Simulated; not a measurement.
An input:

```yaml
crystal:
  lattice:
    - [0.0, 1.9244273716, 1.9244273716]
    - [1.9244273716, 0.0, 1.9244273716]
    - [1.9244273716, 1.9244273716, 0.0]
  atoms:
    - { symbol: Mn, position: [0.0, 0.0, 0.0], spin: 3.802 }
hamiltonian:
  xc: r2scan
  pseudopotentials:
    kind: paw
    paw:
      Mn: "pseudopotentials/Mn.paw"
basis:
  ecutwfc: 500
  fft_grid_basis: typed
kpoints:
  mp_grid: { grid: [15, 15, 15], shift: [0, 0, 0] }
magnetization:
  spin_polarized: true
scf:
  occupations: { method: fermi_dirac, width: 0.05 }
  lower_state_search: "off"
output:
  stress: true
  write_density: true
  write_potential: true
  elf: true
  volumetric_format: npy
```

and its output:

```
Engine: dft, x86_64-unknown-linux-gnu
Pseudopotentials: kind: paw
Pseudopotential: Mn, paw, valence charge 15, recommended cutoff 500 eV (meta_gga) 
Functional definition: r2SCAN
  parameter k0 = 0.174
  parameter k1 = 0.065
  parameter a1 = 4.9479
  exchange = r2scan_x(k0 = k0, k1 = k1, a1 = a1)
  correlation = r2scan_c
Crystal: 1 atoms, lattice volume = 14.254 Å³
Basis set: ecut = 500 eV, 339 PW (Γ), exchange–correlation on 80×80×80 points (64 copies of the dense FFT grid, shifted against one another)
Bands: 14, of which v1, the nominal top of the filled ones, is band 8 counted from 1 (7 counted from 0)
Symmetry: 48 space group operations
Space group: Fm-3m (ITA 225), of the structure as read, at distance tolerance 2.4e-5 Å
Magnetic group: BNS 225.116 (UNI 1618), of the structure as read, at distance tolerance 2.4e-5 Å
k-points: 120 of 3375
Non-local potential: Mn, projectors of the file, l = 0: 3, l = 1: 2, l = 2: 3, l = 3: 1
PAW form: soft (Blöchl's): semilocal exchange-correlation on the pseudo side does not see the compensation charge
PAW frozen core: Mn, regenerated for the run's functional (the file was generated under x = pbe(κ = 0.804, μ = 0.2195149727645171), c = pbe(β = 0.06672455060314922))
PAW one-centre angular grid: Mn, 590 points (default); XC on 160 Gauss nodes
Initial density: superposition of atomic densities (chi_scale 0.1, normalization cell)
Starting moments: Σ|m| = 3.802 μB on 1 of 1 site
Initial wavefunctions: pseudopotential atomic-orbital guess
Functional: x = r2scan, c = r2scan; τ floored in thin density (d = 2e-4 eV/Å³)
iter 1 solved again at ethr=4.86e-5 eV; its pass at ethr=3.10e-3 eV (dr2=7.29e-3 eV) is discarded
SCF iter   1: F=-3903.682959 eV  HF=-3903.542434 eV  |F-HF|=1.41e-1  |Δ(HF+E_count)|=         —  Δρ=2.04e-2 (↑2.04e-2 ↓1.82e-2)  dr2=7.28e-3  dr2_τ=4.80e-3  dr2_m=4.51e-2  M=3.708 μB ∫|m|=3.725 μB  β_m=1.20  ethr=4.86e-5  ⟨swp⟩=1.0  Hψ=22456  notcnv=0
Mixer restart at iter 1: flushing history
spin-set hold released at iteration 1 (the charge has settled, or the pull on large starting moments outlasts its swing): the magnetisation degrees of freedom join the quasi-Newton model from the next iteration; the mixer history was flushed
SCF iter   2: F=-3903.716788 eV  HF=-3903.682304 eV  |F-HF|=3.45e-2  |Δ(HF+E_count)|=   1.40e-1  Δρ=8.33e-3 (↑8.33e-3 ↓5.33e-3)  dr2=8.10e-3  dr2_τ=1.96e-4  dr2_m=1.65e-3  M=3.673 μB ∫|m|=3.729 μB  β_m=1.20  ethr=4.85e-5  ⟨swp⟩=3.0  Hψ=8579  notcnv=0  defer=4  κ⁻¹=1.0e0(r=1)
SCF iter   3: F=-3903.720448 eV  HF=-3903.696810 eV  |F-HF|=2.36e-2  |Δ(HF+E_count)|=   1.45e-2  Δρ=3.51e-3 (↑3.51e-3 ↓3.50e-3)  dr2=2.67e-3  dr2_τ=1.33e-4  dr2_m=1.06e-5  M=3.671 μB ∫|m|=3.737 μB  β_m=1.20  ethr=4.85e-5  ⟨swp⟩=2.3  Hψ=7479  notcnv=0  defer=19  κ⁻¹=7.1e-2(r=2)
SCF iter   4: F=-3903.721975 eV  HF=-3903.715106 eV  |F-HF|=6.87e-3  |Δ(HF+E_count)|=   1.83e-2  Δρ=2.53e-3 (↑2.53e-3 ↓1.46e-3)  dr2=7.70e-4  dr2_τ=1.88e-5  dr2_m=9.92e-5  M=3.677 μB ∫|m|=3.744 μB  β_m=1.20  ethr=1.78e-5  ⟨swp⟩=2.0  Hψ=7642  notcnv=0  defer=19  κ⁻¹=1.2e-2(r=3)
SCF iter   5: F=-3903.722608 eV  HF=-3903.722163 eV  |F-HF|=4.45e-4  |Δ(HF+E_count)|=   7.06e-3  Δρ=3.54e-4 (↑3.54e-4 ↓3.45e-4)  dr2=3.08e-5  dr2_τ=1.11e-6  dr2_m=1.69e-6  M=3.681 μB ∫|m|=3.750 μB  β_m=1.20  ethr=5.13e-6  ⟨swp⟩=2.0  Hψ=7663  notcnv=0  defer=22  κ⁻¹=1.5e-3(r=4)
SCF iter   6: F=-3903.722641 eV  HF=-3903.722554 eV  |F-HF|=8.71e-5  |Δ(HF+E_count)|=   3.91e-4  Δρ=2.50e-4 (↑2.50e-4 ↓1.28e-4)  dr2=9.53e-6  dr2_τ=2.08e-7  dr2_m=1.62e-6  M=3.682 μB ∫|m|=3.750 μB  β_m=1.20  ethr=2.05e-7  ⟨swp⟩=2.0  Hψ=5210  notcnv=0  defer=22  κ⁻¹=6.1e-5(r=5)
SCF iter   7: F=-3903.722649 eV  HF=-3903.722633 eV  |F-HF|=1.59e-5  |Δ(HF+E_count)|=   7.97e-5  Δρ=5.42e-5 (↑5.42e-5 ↓4.74e-5)  dr2=7.01e-7  dr2_τ=2.34e-8  dr2_m=2.65e-8  M=3.683 μB ∫|m|=3.751 μB  β_m=1.20  ethr=6.35e-8  ⟨swp⟩=2.0  Hψ=5127  notcnv=0  defer=22  κ⁻¹=1.3e-5(r=6)
SCF iter   8: F=-3903.722651 eV  HF=-3903.722648 eV  |F-HF|=2.48e-6  |Δ(HF+E_count)|=   1.49e-5  Δρ=1.80e-5 (↑1.08e-5 ↓1.80e-5)  dr2=2.21e-8  dr2_τ=1.24e-9  dr2_m=1.07e-8  M=3.683 μB ∫|m|=3.751 μB  β_m=1.20  ethr=6.67e-10  ⟨swp⟩=6.5  Hψ=17975  notcnv=0  κ⁻¹=8.1e-7(r=7)
SCF iter   9: F=-3903.722651 eV  HF=-3903.722650 eV  |F-HF|=1.02e-6  |Δ(HF+E_count)|=   1.60e-6  Δρ=1.24e-5 (↑6.92e-6 ↓1.24e-5)  dr2=2.44e-8  dr2_τ=4.20e-10  dr2_m=2.10e-9  M=3.683 μB ∫|m|=3.751 μB  β_m=1.20  ethr=1.47e-10  ⟨swp⟩=7.8  Hψ=17869  notcnv=0  κ⁻¹=2.5e-8(r=8)
SCF iter  10: F=-3903.722651 eV  HF=-3903.722651 eV  |F-HF|=2.34e-7  |Δ(HF+E_count)|=   8.52e-7  Δρ=5.59e-6 (↑3.22e-6 ↓5.59e-6)  dr2=1.28e-9  dr2_τ=1.21e-10  dr2_m=1.55e-9  M=3.683 μB ∫|m|=3.751 μB  β_m=1.20  ethr=1.47e-10  ⟨swp⟩=7.9  Hψ=18469  notcnv=0  κ⁻¹=1.3e-7(r=8)
SCF iter  11: F=-3903.722651 eV  HF=-3903.722651 eV  |F-HF|=1.72e-8  |Δ(HF+E_count)|=   2.36e-7  Δρ=1.49e-6 (↑6.47e-7 ↓1.49e-6)  dr2=2.50e-10  dr2_τ=6.00e-12  dr2_m=4.72e-11  M=3.683 μB ∫|m|=3.752 μB  ethr=8.51e-12  ⟨swp⟩=7.2  Hψ=16168  notcnv=0
SCF 1 converged in 11 iterations: F = -3903.722651 eV  dr2 = 2.50e-10
this state was not tested for a lower state beside it, because the mixer in use, unlike msr1, does not test its closes by its own steps (another_mixer; see scf.mixing.algorithm and scf.lower_state_search)
SCF converged after 11 iterations
Magnetization: 3.6832 μB (9.3416 up, 5.6584 down)
Absolute magnetization: 3.7515 μB (∫|ρ↑−ρ↓|)
Spin contamination: 0.0909 ħ² per cell (⟨S²⟩ above its minimum at these occupations)
Per-site moments (μB) at R_I (Å): [(3.6475068497874754, 1.1226399065964752)]
Free energy (F): -3903.722651 eV
Harris-Foulkes:  -3903.722651 eV  (|F-HF|=1.72e-8)
Internal energy: -3903.717231 eV  (E = F + TS)
E sigma→0 (E₀):  -3903.719941 eV
Entropy (-TS):   -0.005419 eV (-5.419 meV/atom)
Fermi energy:    14.953106 eV
--- Per-component energies (eV) ---
  E_band       = -249.526055
  E_kinetic    = 302.187395
  E_local      = -1873.607534  (includes V_loc(G=0)·N_el)
  E_nonlocal   = 249.762461
  E_hartree    = 770.873650
  E_xc         = -108.475015
  E_vxc        = -159.659237  (∫ρ·V_xc dr)
  E_paw        = -1314.433908  (= ΣΔE_a)
  E_vpaw       = -320.906783  (= ΣTr[D̂ρ^β])
  E_aug_tail   = -0.000004  (compensation charges beyond the density's cutoff)
  E_vtau       = 10.949598  (kinetic-family band-sum trace: ∫τ·v_τ [+ j·A + Jᵃ·Aᵃ] dr)
  E_ewald      = -1929.741233
  E_core_change = -0.283043  (= ΣΔE_core)
  E_smearing   = -0.005419  (= −TS)
  E_closure    = 0.000000  (closes the sum)
  Σ components = -3903.722651   (vs F -3903.722651, Δ=0.00e0)
--- Stress (GPa, compression-positive) ---
        7.028515       0.000000       0.000000
        0.000000       7.028515       0.000000
        0.000000      -0.000000       7.028515
  P = ⅓ Tr σ = 7.0285 GPa (70.285 kbar)
--- Band table (eV; the first three rows and the last of 240) ---
  k-point 0 ↑: bands = ["-69.1132", "-36.4288", "-36.4288", "-36.4288", "6.6874", "12.3513", "12.3513", "12.3513", "13.3462", "13.3462", "34.1734", "38.0623", "38.0623", "38.0623"]
  k-point 1 ↑: bands = ["-69.1112", "-36.4416", "-36.4306", "-36.4306", "6.8424", "12.3046", "12.3911", "12.3911", "13.3294", "13.3294", "33.8982", "36.5195", "37.8442", "37.8442"]
  k-point 2 ↑: bands = ["-69.1054", "-36.4778", "-36.4357", "-36.4357", "7.2945", "12.1864", "12.4837", "12.4837", "13.3057", "13.3057", "32.2119", "35.3516", "37.4032", "37.4032"]
  k-point 119 ↓: bands = ["-63.9025", "-31.5215", "-31.5049", "-31.4058", "13.8369", "14.8489", "15.1402", "18.0889", "19.3912", "23.5670", "23.8074", "26.2907", "27.4188", "40.9926"]
```

Launched by

```sh
dft run input.yaml --threads 1 --pin off --max-ram 3584MiB --backend cpu --events-out ev --progress --plain --runs-dir out
```

On 1 thread of Intel(R) Xeon(R) Platinum 8259CL CPU @ 2.50GHz (Skylake/Cascade Lake) (shared host) this took about 23 s of wall time and 23 s of CPU time.
